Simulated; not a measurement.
# SnGe2 polymorphs, one row open

These are results of DFT PBE, scalar-relativistic, plane waves, PAW, not measurements. All cells share a 420 eV cutoff and Γ-centred k meshes spaced about 0.3 Å⁻¹ or finer (0.25 for metals, 2π included). No spin polarisation.

Temperature and zero-point effects are left out. Rows are sorted by volume; energies count from the lowest form computed. Coordination counts Ge atoms around Sn (those within 1.25 times the shortest such distance or 1.15 times the sum of covalent radii; a plus sign parts nearer from farther groups).

```tsv
row	form	source	atoms	coordination	V (Å³/atom)	gap on mesh (eV)	ΔE (meV/atom)
1	I4_1/amd	invented	6	Sn 4+2	22.3	0	135
2	P-3m1	invented	3	Sn 6	23.1	0	118
3	Imma	invented	6	Sn 2	27.9	0	10
4	P-3m1	invented	6	Sn 3	28.0	0	0
5	P-3m1	invented	6	Sn 1	28.1	0	?
```

The cell of row 5:

```cif
data_structure
_symmetry_space_group_name_H-M 'P-3m1'
_symmetry_Int_Tables_number 164
_cell_length_a 4.2783
_cell_length_b 4.2783
_cell_length_c 10.6547
_cell_angle_alpha 90.000
_cell_angle_beta 90.000
_cell_angle_gamma 120.000
_cell_volume 168.89
loop_
_atom_site_label
_atom_site_type_symbol
_atom_site_symmetry_multiplicity
_atom_site_Wyckoff_symbol
_atom_site_fract_x
_atom_site_fract_y
_atom_site_fract_z
_atom_site_occupancy
Sn1 Sn 2 d 0.33333 0.66667 0.55953 1
Ge1 Ge 2 c 0.00000 0.00000 0.88220 1
Ge2 Ge 2 d 0.33333 0.66667 0.81151 1
```

Problem. How far above the lowest form does the open row lie?

Solution. 51 meV/atom, which puts it above row 3 and below row 2. Counting Ge atoms around Sn, row 5 has Sn 1 and the lowest form (row 4) has Sn 3.

An observed structure of this formula, if there is one, may be missing.

The zero gap of P-3m1 at 28.0 Å³/atom, Imma, P-3m1 at 28.1 Å³/atom may come from the functional, which often closes small gaps. Cells relaxed within their symmetry can be saddle points. Some candidate types were left out of the draw beforehand, so a known form may be missing.

Wall time of the runs, where recorded: PBE cell relaxation (10 runs, 3 to 6 atoms), 31 s to 15 min each on one thread; PBE phonon run, 24 min on 3 threads. They ran on Intel Xeon at 2.5 GHz (Skylake/Cascade Lake). Launch command of the longest: `dft run input.yaml --threads 3 --pin off --max-ram 7680MiB --backend cpu --events-out ev --progress --plain --runs-dir out`. The times give a sense of scale, and aren't a controlled comparison. The hosts were shared with other jobs. The program was a development build.
